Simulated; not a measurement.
**How far is this SnBr₂ from the hull?**

Level of theory: DFT PBE, scalar-relativistic, plane waves, PAW. All cells share a 420 eV cutoff and Γ-centred k meshes spaced at most about 0.3 Å⁻¹ (2π included). No spin polarisation.

The zero of energy is the elements' standard structures at the same level; no fitted shifts are applied. The references include grey tin and crystalline Br.

All energies are static (0 K, no zero-point motion). Weakly bound directions are ill-defined at this level, which has no dispersion term (P-3m1), and this can change margins and order among such cells. The reference form of Br is held partly by dispersion forces, which this level lacks.

The competitors are the elements and 2 reference phases of this chemical system (from databases or known types: SnBr2, SnBr4), relaxed at the same level; other known phases may be missing.

The candidate was reached from: random cell.

```cif
data_structure
_symmetry_space_group_name_H-M 'P 1'
_symmetry_Int_Tables_number 1
_cell_length_a 7.8970
_cell_length_b 7.8970
_cell_length_c 7.8970
_cell_angle_alpha 146.581
_cell_angle_beta 102.428
_cell_angle_gamma 87.140
_cell_volume 257.06
loop_
_atom_site_label
_atom_site_type_symbol
_atom_site_fract_x
_atom_site_fract_y
_atom_site_fract_z
_atom_site_occupancy
Sn1 Sn 0.50000 0.50000 0.00000 1
Sn2 Sn 0.00000 0.00000 0.00000 1
Br1 Br 0.29723 0.00000 0.29723 1
Br2 Br 0.70278 0.00000 0.70278 1
Br3 Br 0.24401 0.24401 0.00000 1
Br4 Br 0.75599 0.75599 0.00000 1
```

Q: Where does it stand against these competitors?

A: Not the lowest form: another structure of the same formula lies lower. Its formation energy is -0.620 eV/atom. The lowest competing phase at this composition is this:

| phase | space group | source | share of atoms | ΔE_f (eV/atom) |
| --- | --- | --- | --- | --- |
| SnBr2 | P-3m1 (No. 164) | Materials Project | 1.0000 | -0.783 |

The candidate lies 163 meV/atom above this phase. The candidate matches no cell in the subsets of the Crystallography Open Database and the Materials Project at hand. It is metastable at best. Whether it is a true minimum wasn't tested by phonons.
